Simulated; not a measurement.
# ZnSnSb2: the cost of one run

Program: an electronic-structure code. Level of theory: reference: DFT, HSE06, plane waves, PAW. These are calculated values, not measurements.

### 1 The system as given

It takes space group R3m (No. 160, trigonal). Conventional cell: a = 4.466 Å, b = 4.466 Å, c = 21.895 Å, α = 90.00°, β = 90.00°, γ = 120.00°. Zn (site symmetry 3m) is surrounded by 4 Sb at 2.62 to 2.76 Å. Sn (site symmetry 3m) has 4 Sb at 2.80 to 2.87 Å as nearest neighbours. Around Sb (site symmetry 3m) lie 3 Zn at 2.62 Å and 1 Sn at 2.80 Å. Sb (site symmetry 3m) is surrounded by 1 Zn at 2.76 Å and 3 Sn at 2.87 Å.

As a file:

```xyz
4
Lattice="2.2331 1.2893 7.2984 -2.2331 1.2893 7.2984 0.0000 -2.5785 7.2984" Properties=species:S:1:pos:R:3 pbc="T T T"
Zn    2.2331    1.2893    7.5085
Sn    0.0000    0.0000   10.7796
Sb    0.0000    0.0000    7.9813
Sb    0.0000    0.0000   19.3455
```

### 2 Baseline

input.yaml

```yaml
crystal:
  lattice:
    - [2.2330738628, 1.2892657958, 7.2983719269]
    - [-2.2330738628, 1.2892657958, 7.2983719269]
    - [0.0, -2.5785315917, 7.2983719269]
  atoms:
    - { symbol: Zn, position: [1.009596318, 0.009596318, 0.009596318] }
    - { symbol: Sn, position: [0.4923290577, 0.4923290577, 0.4923290577] }
    - { symbol: Sb, position: [0.3645227453, 0.3645227453, 0.3645227453] }
    - { symbol: Sb, position: [0.883551879, 0.883551879, 0.883551879] }
kpoints:
  mp_grid: { grid: [4, 4, 4] }
hamiltonian:
  xc: hse06
scf:
  occupations: { method: fermi_dirac, width: 0.02 }
  n_extra_bands: 5
output:
  forces: true
  stress: true
  eigenvalues: true
```

Started as:

```console
> dft run input.yaml --threads 4 --pin off --max-ram 3686MiB --backend cpu --events-out ev --progress --plain --runs-dir out
```

**Question.** How long does this run take on 4 threads of Arm Neoverse V1, shared host, and how much memory does it need?

About 46 s, with a peak of 2.5 GiB.
